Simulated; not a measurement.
Trial structure of Ti3WN4, not yet relaxed:

```xyz
8
Lattice="-2.3305 2.3305 4.6610 2.3305 -2.3305 4.6610 2.3305 2.3305 -4.6610" Properties=species:S:1:pos:R:3 pbc="T T T"
Ti    0.0000    2.3305    2.3305
Ti    2.3305    0.0000    2.3305
Ti    0.0000    0.0000    0.0000
W     0.0000    0.0000    4.6610
N     0.0000    2.3305    0.0000
N     2.3305    0.0000    0.0000
N     0.0000    0.0000    2.3305
N     0.0000    0.0000    6.9915
```

Level of theory: DFT PBE, scalar-relativistic, plane waves, PAW. Plane waves to 420 eV, a k mesh through Γ of 6×6×6 on the computed 8-atom cell and Gaussian smearing (0.10 eV); collinear spin from starting moments 1.0 1.0 1.0 0.0 0.0 0.0 0.0 0.0 μB.

Formation energies are uncorrected and refer to the elements' standard structures at the same level (N₂ as a molecule).

Question: What does a single point on this coarse mesh give?

Answer: The pressure is -44.4 GPa (the mean over three directions, positive in compression), the largest force is 0.09 eV/Å, and the energy is −0.76 eV/atom against the elements. The shortest distance is 2.33 Å.

Question: How much does it gain on relaxing, and where does it end?

Answer: Relaxing gains about 0.51 eV/atom (the start's value is from the coarse mesh, so the gain is rough) in 13 ionic steps and ends at −1.27 eV/atom on the finer mesh. The symmetry stays I4/mmm (No. 139). The volume per atom shrinks by 23.2 %, from 12.7 to 9.7 Å³. The shortest distance goes from 2.33 Å (Ti–N and W–N) to 2.10 Å (Ti–N). Conventional cell: a = 4.271 Å, c = 8.525 Å. Around Ti on a site of symmetry -4m2 lie 6 N at 2.13–2.14 Å, 4 W at 3.02 Å and 8 Ti at 3.02 Å; W is surrounded by 6 N at 2.14–2.16 Å and 12 Ti at 3.02 Å; N on a site of symmetry mmm is surrounded by 4 Ti at 2.13–2.14 Å and 2 W at 2.14 Å; 2 more sites not described.

The last run used a 12×12×12 mesh for its 8-atom cell and Gaussian smearing of 0.10 eV. Spin–orbit coupling, which can matter for W, is left out. The relaxation can't lower the symmetry of the start. A structure relaxed within its symmetry needn't be a true minimum.

Wall-clock times with 8 atoms in the input, where recorded: PBE single point, 62 s; PBE cell relaxation (2 runs), 3.3 to 3.8 min each. They ran on one thread of Arm Neoverse V1. Launch command: `dft run input.yaml --threads 1 --pin off --max-ram 2560MiB --backend cpu --events-out ev --progress --plain --runs-dir out`. This isn't a like-for-like benchmark. The hosts were shared with other jobs. The program was a development build.
